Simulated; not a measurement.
ZrSiRu4: competing structures

Method: DFT PBE, scalar-relativistic, plane waves, PAW. Settings: cutoff 420 eV, Γ-centred meshes spaced at most about 0.3 Å⁻¹, and about 0.25 Å⁻¹ or finer for metals (2π included), Gaussian smearing. No spin polarisation.

Energies over the elements count from the elements' standard structures at the same level, with no fitted energy shifts.

All energies are static (0 K, no zero-point motion). Larger cells and other orderings weren't all tried, so the list isn't exhaustive.

Invented guesses were relaxed alike, and ends that match in structure were merged. ΔE counts from the first row. Coordination counts Ru or Zr atoms around Si (for each partner element, those within 1.25 times its shortest distance or 1.15 times the sum of covalent radii, where it is the nearest in units of that sum or under 1.3). The ends were matched against large subsets of the Crystallography Open Database and the Materials Project, so a missing match doesn't prove that a structure is unreported.

| # | reached from | type and space group | atoms | Å³/atom | coordination | ΔE (meV/atom) | gap on mesh (eV) | in databases |
| --- | --- | --- | --- | --- | --- | --- | --- | --- |
| 1 | TiCrB4 type (P6/mmm) | P6/mmm (No. 191) | 6 | 15.3 | Si 14 | 0 | 0.00 | no match |
| 2 | DyNi4Au type (F-43m) | F-43m (No. 216) | 6 | 15.7 | Si 16 | 216 | 0.00 | no match |
| 3 | GdYH4 type (P4/mmm) | P4/mmm (No. 123) | 6 | 17.0 | Si 8 | 385 | 0.00 | no match |

The lowest: Space group P6/mmm (No. 191), hexagonal, a = 4.335 Å, c = 5.650 Å. Zr has 2 Si at 2.83 Å and 12 Ru at 2.96 Å; Si has 12 Ru at 2.80 Å and 2 Zr at 2.83 Å; around Ru lie 4 Ru at 2.49–2.50 Å, 3 Si at 2.80 Å, 3 Zr at 2.96 Å and 1 Ru at 3.16 Å. Its energy over the elements is −0.17 eV/atom. A negative formation energy is needed for stability but isn't enough: competing phases decide. An observed structure of this formula, if there is one, may be missing.

```yaml
crystal:
  lattice:
    - [4.33526, 0.00000, 0.00000]
    - [-2.16763, 3.75445, 0.00000]
    - [0.00000, 0.00000, 5.65044]
  atoms:
    - { symbol: Zr, position: [0.00000, 0.00000, 0.50000] }
    - { symbol: Si, position: [0.00000, 0.00000, 0.00000] }
    - { symbol: Ru, position: [0.33333, 0.66667, 0.77959] }
    - { symbol: Ru, position: [0.33333, 0.66667, 0.22041] }
    - { symbol: Ru, position: [0.66667, 0.33333, 0.77959] }
    - { symbol: Ru, position: [0.66667, 0.33333, 0.22041] }
```

The second: Space group F-43m (No. 216), cubic, a = 7.222 Å. Zr has 12 Ru at 3.00 Å and 4 Si at 3.13 Å; Si is surrounded by 12 Ru at 2.99 Å and 4 Zr at 3.13 Å; Ru is surrounded by 6 Ru at 2.53–2.58 Å, 3 Si at 2.99 Å and 3 Zr at 3.00 Å. Counting Ru or Zr atoms around Si, the first has Si 14 and the second has Si 16. Cells relaxed within their symmetry can be saddle points. Some candidate types were left out of the draw beforehand, so a known form may be missing.
